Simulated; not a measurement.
**Bands of NbAs**

```
CELL_PARAMETERS angstrom
0.00000 2.63760 2.63760
2.63760 0.00000 2.63760
2.63760 2.63760 0.00000
ATOMIC_POSITIONS crystal
Nb 0.00000 0.00000 0.00000
As 0.50000 0.50000 0.50000
```

Atoms are numbered in the order listed.

The structure comes from a relaxation in the same program, started in the rocksalt type, and has space group Fm-3m. Whether it is a known phase or the ground state wasn't checked.

All numbers below come from an electronic-structure code, DFT, r2SCAN, all-electron LAPW, scalar-relativistic.

Sampling and basis: a Γ-centred 11×11×11 k mesh, Fermi–Dirac smearing of 0.05 eV, basis error target 0.25 meV/atom, no spin polarisation.

Points in fractions of the reciprocal vectors of this cell: Γ (0, 0, 0), X (0.5, 0, 0.5), U (0.625, 0.25, 0.625), K (0.375, 0.375, 0.75), L (0.5, 0.5, 0.5), W (0.5, 0.25, 0.75). The path joins them by straight lines in the order Γ–X–U–K–Γ–L–W–X; legs that retrace an earlier one aren't tabulated. Energies are in eV from the Fermi level.

(1) Is there a gap?

(2) List the levels between -14 and 4 eV at the symmetry points.

Answers

(1) none: bands cross the Fermi level, a metal.

(2) 
Γ: -1.60 (×3), -1.06 (×2), -0.44 (×3)
X: -12.63, -5.33, -3.35, -2.39 (×2), -0.08, 1.28 (×2), 2.52
U: -12.30, -5.32, -5.17, -3.84, -1.04, 0.84, 1.57, 2.20, 2.58
K: -12.30, -5.32, -5.17, -3.84, -1.04, 0.84, 1.57, 2.20, 2.58
L: -11.92, -7.33, -4.76 (×2), 0.59 (×2), 1.52, 3.48
W: -12.25, -4.93 (×2), -4.86, 0.41 (×2), 1.28, 1.44, 2.22

Time and hardware: the run behind this (2 atoms in its input) took 30 s of wall time on one thread (processor not recorded). Command: `dft run input.yaml --threads 1 --pin off --max-ram 2048MiB --backend cpu --events-out ev --progress --plain --runs-dir out`. The program was a development build.
